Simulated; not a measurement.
# Polymorphs of Ta3TiSi8

Method: DFT PBE, scalar-relativistic, plane waves, PAW. All cells share a 420 eV cutoff and Γ-centred k meshes spaced at most about 0.3 Å⁻¹ (about 0.25 or finer for metals, 2π included). No spin polarisation.

The zero of energy is the elements' standard structures at the same level; no fitted shifts are applied.

Temperature and zero-point effects are left out. Only the structures computed here compete, so a lower one can exist. For metals, differences of a few meV/atom aren't resolved. Spin–orbit coupling, which can matter for Ta, is left out.

Invented guesses were relaxed alike, and ends that match in structure were merged. ΔE counts from the first row. Coordination counts Si atoms around Ta and Ti (those within 1.25 times the shortest such distance or 1.15 times the sum of covalent radii, 1.27 where that leaves under three; a plus sign parts nearer from farther groups). The ends were matched against large subsets of the Crystallography Open Database and the Materials Project, so a missing match doesn't prove that a structure is unreported.

```csv
#,reached from,type and space group,atoms,Å³/atom,coordination,ΔE (meV/atom),gap on mesh (eV),in databases,checks
1,Ti/Ta ordered on a cell of TiSi2,P1 (No. 1),12,14.6,"Ta 10, Ti 10",0,0.00,no match,no imaginary mode at Γ (other wave vectors untested)
2,Ti/Ta ordered on a cell of TiSi2,C222 (No. 21),12,14.6,"Ta 10, Ti 10",1,0.00,no match,-
3,Ti/Ta ordered on a cell of TiSi2,C222 (No. 21),12,14.6,"Ta 10, Ti 10",1,0.00,no match,no imaginary mode on a 1×1×2 q mesh
4,Ti/Ta ordered on a cell of TiSi2,C222 (No. 21),12,14.6,"Ta 10, Ti 10",1,0.00,no match,-
5,Ti/Ta ordered on a cell of TiSi2,Amm2 (No. 38),12,14.9,"Ta 8+2, Ti 10",141,0.00,no match,-
```

The first two are tied within the noise. The first: Space group P1 (No. 1), triclinic, a = 4.834 Å, b = 4.961 Å, c = 7.710 Å, α = 79.0°, β = 80.6°, γ = 76.1°. Around Ti lie 8 Si at 2.58–2.71 Å, 2 Si at 2.90–2.92 Å and 4 Ta at 3.24–3.25 Å; around Ta on its first site lie 10 Si at 2.61–2.93 Å, 1 Ti at 3.24 Å and 3 Ta at 3.24–3.25 Å; around Ta on its second site lie 10 Si at 2.60–2.89 Å, 3 Ti at 3.25 Å and 1 Ta at 3.25 Å; around Ta on its third site lie 8 Si at 2.62–2.74 Å, 2 Si at 2.92–2.93 Å and 4 Ta at 3.24–3.25 Å; Si on its first site is surrounded by 3 Si at 2.53–2.58 Å, 4 Ta at 2.62–2.71 Å, 2 Si at 2.91 Å, 1 Ta at 2.93 Å and 4 Si at 3.25–3.26 Å; 7 more sites not described. Its energy over the elements is −0.48 eV/atom. Whether it is stable depends on the other phases of the system, which aren't compared here. An observed structure of this formula, if there is one, may be missing.

```cif
data_structure
_symmetry_space_group_name_H-M 'P 1'
_symmetry_Int_Tables_number 1
_cell_length_a 4.8337
_cell_length_b 4.9608
_cell_length_c 7.7096
_cell_angle_alpha 78.983
_cell_angle_beta 80.609
_cell_angle_gamma 76.067
_cell_volume 174.78
loop_
_atom_site_label
_atom_site_type_symbol
_atom_site_fract_x
_atom_site_fract_y
_atom_site_fract_z
_atom_site_occupancy
Ti1 Ti 0.75085 0.75049 0.25043 1
Ta1 Ta 0.87377 0.87548 0.62518 1
Ta2 Ta 0.37590 0.37466 0.12475 1
Ta3 Ta 0.24904 0.24954 0.74943 1
Si1 Si 0.39827 0.69966 0.79923 1
Si2 Si 0.88487 0.20582 0.29506 1
Si3 Si 0.85624 0.54876 0.95566 1
Si4 Si 0.36143 0.04524 0.45011 1
Si5 Si 0.72989 0.42560 0.57348 1
Si6 Si 0.22691 0.92248 0.07870 1
Si7 Si 0.77161 0.07330 0.92639 1
Si8 Si 0.27121 0.57897 0.42157 1
```

The second: Space group C222 (No. 21), orthorhombic, a = 4.802 Å, b = 8.391 Å, c = 8.677 Å. Ti has 8 Si at 2.58–2.72 Å, 2 Si at 2.92 Å and 4 Ta at 3.25 Å; Ta on a site of symmetry 222 has 8 Si at 2.63–2.72 Å, 2 Si at 2.91 Å and 4 Ta at 3.24 Å; Ta on a site of symmetry 2 is surrounded by 10 Si at 2.60–2.89 Å, 2 Ta at 3.24 Å and 2 Ti at 3.25 Å; Si on a site of symmetry 2 has 3 Si at 2.54–2.57 Å, 4 Ta at 2.60–2.72 Å, 2 Si at 2.90 Å, 1 Ta at 2.91 Å and 4 Si at 3.24–3.28 Å; 2 more sites not described. Counting Si atoms around Ta and Ti, the first and the second both have Ta 10, Ti 10. The first and the second both hold Si–Si bonds in all directions. Shaken at random and relaxed again, row 2 came back. Cells without such a test can be saddle points.
